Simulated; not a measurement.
input.yaml

```yaml
crystal:
  lattice:
    - [5.949494944, 0.0, 0.0]
    - [-2.974747472, 5.1524137612, 0.0]
    - [0.0, 0.0, 3.6584037017]
  atoms:
    - { symbol: Tl, position: [1.0, 1.0, 1.0] }
    - { symbol: Tl, position: [0.3333333333, 0.6666666667, 0.5] }
    - { symbol: Tl, position: [0.6666666667, 0.3333333333, 0.5] }
hamiltonian:
  xc: revpbe
  pseudopotentials:
    kind: paw
    paw:
      Tl: "pseudopotentials/Tl.paw"
basis:
  ecutwfc: 420
  fft_grid_basis: typed
kpoints:
  mp_grid: { grid: [7, 7, 10], shift: [0, 0, 0] }
magnetization:
  spin_polarized: false
scf:
  occupations: { method: fermi_dirac, width: 0.1 }
  lower_state_search: "off"
output:
  stress: true
```

and its output:

```
Engine: dft, aarch64-unknown-linux-gnu
Pseudopotentials: kind: paw
Pseudopotential: Tl, paw, valence charge 13, recommended cutoff 420 eV (normal) 
Functional definition: revPBE
  parameter kappa = 1.245
  parameter beta = 0.06672455060314922
  exchange = pbe_x(kappa = kappa, mu = beta*pi^2/3)
  correlation = pbe_c(beta = beta)
Crystal: 3 atoms, lattice volume = 112.146 Å³
Basis set: ecut = 420 eV, 2137 PW (Γ)
Bands: 24, of which v1, the nominal top of the filled ones, is band 20 counted from 1 (19 counted from 0)
Symmetry: 24 space group operations
Space group: P6/mmm (ITA 191), of the structure as read, at distance tolerance 4.8e-5 Å
k-points: 48 of 490
Non-local potential: Tl, projectors of the file, l = 0: 2, l = 1: 2, l = 2: 2, l = 3: 1
PAW form: soft (Blöchl's): semilocal exchange-correlation on the pseudo side does not see the compensation charge
PAW frozen core: Tl, regenerated for the run's functional, and the local potential with it (the file was generated under x = pbe(κ = 0.804, μ = 0.2195149727645171), c = pbe(β = 0.06672455060314922))
PAW one-centre angular grid: Tl, 590 points (default); XC on 64 Gauss nodes
Initial density: superposition of atomic densities (neutral atoms: chi_scale 0, normalization atom), corrected by the library's trained network
Initial wavefunctions: pseudopotential atomic-orbital guess
Functional: x = revpbe(κ = 1.245, μ = 0.2195149727645171), c = pbe(β = 0.06672455060314922)
SCF iter   1: F=—  HF=-34364.326982 eV  |F-HF|=—  |Δ(HF+E_count)|=         —  Δρ=1.50e-3  dr2=3.89e-3  ethr=1.77e-3  ⟨swp⟩=5.6  Hψ=4815  notcnv=0
SCF iter   2: F=—  HF=-34364.322575 eV  |F-HF|=—  |Δ(HF+E_count)|=   4.41e-3  Δρ=7.44e-4  dr2=1.05e-3  ethr=9.97e-6  ⟨swp⟩=2.8  Hψ=2525  notcnv=0
SCF iter   3: F=—  HF=-34364.322413 eV  |F-HF|=—  |Δ(HF+E_count)|=   1.62e-4  Δρ=2.65e-4  dr2=9.05e-5  ethr=2.68e-6  ⟨swp⟩=2.0  Hψ=2058  notcnv=0
SCF iter   4: F=—  HF=-34364.322439 eV  |F-HF|=—  |Δ(HF+E_count)|=   2.53e-5  Δρ=5.15e-5  dr2=3.99e-6  ethr=2.32e-7  ⟨swp⟩=3.0  Hψ=2136  notcnv=0
SCF iter   5: F=—  HF=-34364.322442 eV  |F-HF|=—  |Δ(HF+E_count)|=   3.38e-6  Δρ=2.04e-5  dr2=9.70e-7  ethr=1.02e-8  ⟨swp⟩=2.0  Hψ=1381  notcnv=0
SCF iter   6: F=-34364.322443 eV  HF=-34364.322443 eV  |F-HF|=3.86e-8  |Δ(HF+E_count)|=   5.18e-7  Δρ=3.99e-6  dr2=5.73e-8  ethr=2.56e-10  ⟨swp⟩=2.7  Hψ=4634  notcnv=0
SCF 1 converged in 6 iterations: F = -34364.322443 eV  dr2 = 5.73e-8
SCF converged after 6 iterations
Free energy (F): -34364.322443 eV
Harris-Foulkes:  -34364.322443 eV  (|F-HF|=3.86e-8)
Internal energy: -34364.255627 eV  (E = F + TS)
E sigma→0 (E₀):  -34364.289035 eV
Entropy (-TS):   -0.066816 eV (-22.272 meV/atom)
Fermi energy:    7.346970 eV
--- Per-component energies (eV) ---
  E_band       = -96.355715
  E_kinetic    = 996.298820
  E_local      = -3095.197982  (includes V_loc(G=0)·N_el)
  E_nonlocal   = 950.754119
  E_hartree    = 1145.049417
  E_xc         = -690.950222
  E_vxc        = -422.417273  (∫ρ·V_xc dr)
  E_paw        = -30522.693348  (= ΣΔE_a)
  E_vpaw       = -815.897029  (= ΣTr[D̂ρ^β])
  E_aug_tail   = 0.000102  (compensation charges beyond the density's cutoff)
  E_ewald      = -3147.726175
  E_core_change = 0.209642  (= ΣΔE_core)
  E_smearing   = -0.066816  (= −TS)
  E_closure    = -0.000000  (closes the sum)
  Σ components = -34364.322443   (vs F -34364.322443, Δ=0.00e0)
--- Stress (GPa, compression-positive) ---
       -1.693085       0.000000       0.000000
        0.000000      -1.693085       0.000000
        0.000000       0.000000      -1.677956
  P = ⅓ Tr σ = -1.6880 GPa (-16.880 kbar)
```

Time and hardware: the revPBE equation of state behind this (3 atoms in its input) took 3.4 s (wall time) on 2 threads of Arm Neoverse V1. The host was shared with other jobs. The program was a development build.
